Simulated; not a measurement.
An unnamed-code input:

```yaml
crystal:
  lattice:
    - [0.0, 1.579192013, 1.579192013]
    - [1.579192013, 0.0, 1.579192013]
    - [1.579192013, 1.579192013, 0.0]
  atoms:
    - { symbol: Be, position: [0.0, 0.0, 0.0] }
hamiltonian:
  xc: hse06
  pseudopotentials:
    kind: paw
    paw:
      Be: "pseudopotentials/Be.paw"
basis:
  ecutwfc: 420
  fft_grid_basis: typed
kpoints:
  mp_grid: { grid: [9, 9, 9], shift: [0, 0, 0] }
magnetization:
  spin_polarized: false
scf:
  occupations: { method: fermi_dirac, width: 0.1 }
output:
  write_density: true
  write_potential: true
  elf: true
  volumetric_format: npy
```

and its output:

```
Engine: dft, aarch64-unknown-linux-gnu
Pseudopotentials: kind: paw
Pseudopotential: Be, paw, valence charge 2, recommended cutoff 420 eV (normal) 
Functional definition: HSE06
  parameter a = 0.25
  parameter omega = 0.11/bohr
  exchange = pbe_x - a*pbe_x_sr(omega) + a*exact_x_sr(omega)
  correlation = pbe_c
Crystal: 1 atoms, lattice volume = 7.877 Å³
Basis set: ecut = 420 eV, 169 PW (Γ)
Bands: 5, of which v1, the nominal top of the filled ones, is band 1 counted from 1 (0 counted from 0)
Symmetry: 48 space group operations
Space group: Fm-3m (ITA 225), of the structure as read, at distance tolerance 2.0e-5 Å
k-points: 35 of 729
Non-local potential: Be, projectors of the file, l = 0: 2, l = 1: 2, l = 2: 1
PAW form: soft (Blöchl's): semilocal exchange-correlation on the pseudo side does not see the compensation charge
PAW frozen core: Be, regenerated for the run's functional, and the local potential with it (the file was generated under x = pbe(κ = 0.804, μ = 0.2195149727645171), c = pbe(β = 0.06672455060314922))
PAW one-centre angular grid: Be, 110 points (default); XC on 64 Gauss nodes
Initial density: superposition of atomic densities (neutral atoms: chi_scale 0, normalization atom), corrected by the library's trained network
Initial wavefunctions: pseudopotential atomic-orbital guess
Functional: x = pbe(κ = 0.804, μ = 0.2195149727645171), c = pbe(β = 0.06672455060314922), warm-up for x = pbe(κ = 0.804, μ = 0.2195149727645171) + 0.25 (exact − pbe) at short range (hse, ω = 0.20786987370883472 Å⁻¹), c = pbe(β = 0.06672455060314922); HSE06 as pw.x's `hse` composes it (authors' and Libxc's form: `xc: wpbeh`)
SCF iter   1: F=—  HF=-92.690873 eV  |F-HF|=—  |Δ(HF+E_count)|=         —  Δρ=1.23e-3  dr2=4.90e-5  ethr=1.77e-3  ⟨swp⟩=2.0  Hψ=1101  notcnv=0
SCF iter   2: F=-92.690833 eV  HF=-92.690851 eV  |F-HF|=1.75e-5  |Δ(HF+E_count)|=   2.28e-5  Δρ=6.24e-4  dr2=1.26e-5  ethr=2.45e-6  ⟨swp⟩=2.0  Hψ=214  notcnv=0
SCF 1 stopped early in 2 iterations: F = -92.690833 eV  dr2 = 1.26e-5
Initial density: handed on by an earlier stage of this run
Initial wavefunctions: those handed on with the density
Functional: x = pbe(κ = 0.804, μ = 0.2195149727645171) + 0.25 (exact − pbe) at short range (hse, ω = 0.20786987370883472 Å⁻¹), c = pbe(β = 0.06672455060314922); HSE06 as pw.x's `hse` composes it (authors' and Libxc's form: `xc: wpbeh`)
Exchange kernel: α = 0.2500, screened, ω = 0.2079 Å⁻¹, Wigner–Seitz truncation, v(0) = 1044.1876 eV·Å³, q-mesh 9×9×9, nearest image of the exchange supercell L = 20.10 Å, pair-density grid 9×9×9, without the augmentation charges, whose exchange is taken in its separable form by FFT convolution over the k-point mesh (sized by the pseudopotential files, 15×15×15 at the most), smooth part of the exact exchange by density-matrix convolution
Frozen-core exchange: fock
SCF iter   1: F=—  HF=-92.779339 eV  |F-HF|=—  |Δ(HF+E_count)|=         —  Δρ=2.37e-3  dr2=3.59e-4  ethr=6.29e-6  ⟨swp⟩=4.1  Hψ=659  notcnv=0
SCF iter   2: F=—  HF=-92.779148 eV  |F-HF|=—  |Δ(HF+E_count)|=   1.91e-4  Δρ=1.09e-3  dr2=1.01e-4  ethr=6.29e-6  ⟨swp⟩=2.0  Hψ=212  notcnv=0
iter 3 solved again at ethr=4.19e-10 eV; its pass at ethr=3.43e-6 eV (dr2=8.39e-9 eV) is discarded
SCF iter   3: F=—  HF=-92.779095 eV  |F-HF|=—  |Δ(HF+E_count)|=   5.29e-5  Δρ=1.61e-5  dr2=5.45e-6  ethr=4.19e-10  ⟨swp⟩=3.8  Hψ=754  notcnv=0
SCF iter   4: F=—  HF=-92.779210 eV  |F-HF|=—  |Δ(HF+E_count)|=   1.15e-4  Δρ=1.20e-4  dr2=8.48e-7  ethr=4.19e-10  ⟨swp⟩=4.3  Hψ=467  notcnv=0
SCF iter   5: F=-92.779209 eV  HF=-92.779209 eV  |F-HF|=5.84e-10  |Δ(HF+E_count)|=   4.46e-7  Δρ=3.38e-6  dr2=1.42e-8  ethr=4.19e-10  ⟨swp⟩=3.6  Hψ=281  notcnv=0
SCF 2 converged in 5 iterations: F = -92.779209 eV  dr2 = 1.42e-8
hybrid outer 1: dexx = +1.313e-4 eV, tail = 1.86e-7 eV
Exchange kernel: α = 0.2500, screened, ω = 0.2079 Å⁻¹, Wigner–Seitz truncation, v(0) = 1044.1876 eV·Å³, q-mesh 9×9×9, nearest image of the exchange supercell L = 20.10 Å, pair-density grid 9×9×9, without the augmentation charges, whose exchange is taken in its separable form by FFT convolution over the k-point mesh (sized by the pseudopotential files, 15×15×15 at the most), smooth part of the exact exchange by density-matrix convolution
Frozen-core exchange: fock
SCF iter   1: F=—  HF=-92.779212 eV  |F-HF|=—  |Δ(HF+E_count)|=         —  Δρ=1.09e-5  dr2=6.74e-9  ethr=5.00e-8  ⟨swp⟩=2.5  Hψ=368  notcnv=0
iter 2 solved again at ethr=2.75e-11 eV; its pass at ethr=3.13e-10 eV (dr2=5.49e-10 eV) is discarded
SCF iter   2: F=-92.779212 eV  HF=-92.779212 eV  |F-HF|=6.15e-10  |Δ(HF+E_count)|=   1.99e-9  Δρ=3.71e-6  dr2=9.77e-10  ethr=2.75e-11  ⟨swp⟩=2.0  Hψ=446  notcnv=0
SCF 3 converged in 2 iterations: F = -92.779212 eV  dr2 = 9.77e-10
hybrid outer 2: dexx = +3.721e-9 eV, tail = 2.49e-9 eV, Δε = 4.46e-4 eV (about 5.79e-5 eV left of the loop's levels)
hybrid SCF converged: 2 outer / 7 inner (+2 warm-up), last move |dexx| = 3.72e-9 eV, tail = 2.49e-9 eV
Stability not checked: this state was not tested for a lower state beside it, because the functional holds exact exchange (a hybrid, or Hartree-Fock), whose exchange loop this test does not read (fock_operator; see scf.lower_state_search)
Free energy (F): -92.779212 eV
Frozen-core exchange: fock
Harris-Foulkes:  -92.779212 eV  (|F-HF|=6.15e-10)
Internal energy: -92.779114 eV  (E = F + TS)
E sigma→0 (E₀):  -92.779163 eV
Entropy (-TS):   -0.000098 eV (-0.098 meV/atom)
Fermi energy:    8.440208 eV
--- Per-component energies (eV) ---
  E_band       = 4.754102
  E_kinetic    = 21.192853
  E_local      = 3.048915  (includes V_loc(G=0)·N_el)
  E_nonlocal   = 4.189095
  E_hartree    = 0.024986
  E_xc         = -16.440910
  E_vxc        = -17.175010  (∫ρ·V_xc dr)
  E_exx        = -2.599410  (= α·E_x^exact, valence–valence)
  E_paw        = -60.379640  (= ΣΔE_a)
  E_vpaw       = -1.352905  (= ΣTr[D̂ρ^β])
  E_aug_tail   = -0.000001  (compensation charges beyond the density's cutoff)
  E_ewald      = -41.806435
  E_core_change = -0.008567  (= ΣΔE_core)
  E_smearing   = -0.000098  (= −TS)
  E_closure    = -0.000000  (closes the sum)
  Σ components = -92.779212   (vs F -92.779212, Δ=1.42e-14)
--- Band table (eV; the first three rows and the last of 35) ---
  k-point 0: bands = ["-4.8602", "29.5761", "29.5761"]
  k-point 1: bands = ["-4.3975", "26.4103", "28.9231"]
  k-point 2: bands = ["-3.0064", "20.3342", "27.7864"]
  k-point 34: bands = ["7.5129", "11.0060", "13.7237"]
  guard bands above this table: 2 of the run's 5 bands. The solve was not asked for them (output.publish_guard_bands: true or output.eigenvalues: true publishes all)
```

Command:

```sh
dft run input.yaml --threads 4 --pin off --max-ram 8192MiB --backend cpu --events-out ev --progress --plain --runs-dir out
```

On 4 threads of Arm Neoverse V1 (shared host) this took about 1.5 s of wall time and 4.3 s of CPU time, with 0.47 GiB at the peak.
